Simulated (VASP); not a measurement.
SnF3:

```xyz
8
Lattice="4.9190 0.0000 0.0000 0.0000 4.9190 0.0000 0.0000 0.0000 4.9190" Properties=species:S:1:pos:R:3 pbc="T T T"
Sn    2.4595    2.4595    2.4595
Sn    0.0000    0.0000    0.0000
F     2.4595    1.2297    0.0000
F     2.4595    3.6892    0.0000
F     1.2297    0.0000    2.4595
F     3.6892    0.0000    2.4595
F     0.0000    2.4595    1.2297
F     0.0000    2.4595    3.6892
```

The cell was built by a generator and needn't be a form met in nature.

```yaml
Program: VASP 6.6.1
Task: relaxation of cell and atoms
Functional: PBE
Potentials_or_basis: VASP PAW PBE potentials, release 64 (Sn_d, F)
Cutoff: 520 eV
k_mesh: 4 × 4 × 4
Occupations: gaussian, width 0.15 eV
Spin: no spin polarisation
```

At the start: pressure -14.0 GPa; volume 14.88 Å³/atom.

Problem. Where does the relaxation end?

Solution. Over 4 steps the energy falls by 216.7 meV/atom and the volume is 11.27 Å³/atom (-24.2 %); space group Pm-3n (No. 223, to 0.05 Å).

Step by step:
```
step  energy change (eV)  largest force (eV/Å)  pressure (GPa)  volume (Å³)
   1              0.0000                0.0000          -13.97       119.02
   2             -1.5375                0.0000           -7.07        98.05
   3             -1.7290                0.0000           -1.36        91.56
   4             -1.7339                0.0000            0.49        90.17
```

Final structure:
```yaml
crystal:
  lattice:
    - [4.48421, 0.00000, 0.00000]
    - [0.00000, 4.48421, 0.00000]
    - [0.00000, 0.00000, 4.48421]
  atoms:
    - { symbol: Sn, position: [0.50000, 0.50000, 0.50000] }
    - { symbol: Sn, position: [0.00000, 0.00000, 0.00000] }
    - { symbol: F, position: [0.50000, 0.25000, 0.00000] }
    - { symbol: F, position: [0.50000, 0.75000, 0.00000] }
    - { symbol: F, position: [0.25000, 0.00000, 0.50000] }
    - { symbol: F, position: [0.75000, 0.00000, 0.50000] }
    - { symbol: F, position: [0.00000, 0.50000, 0.25000] }
    - { symbol: F, position: [0.00000, 0.50000, 0.75000] }
```

Caveat: the volume moved by over 15 % at a fixed basis, so the end points are rough.

Run time: the PBE cell relaxation behind this (8 atoms in its input) took 39 s of wall time on one MPI rank of Intel Xeon 6975P-C (Granite Rapids). The command was `mpirun -np 1 vasp_std > vasp.out`. The host was shared with other jobs.
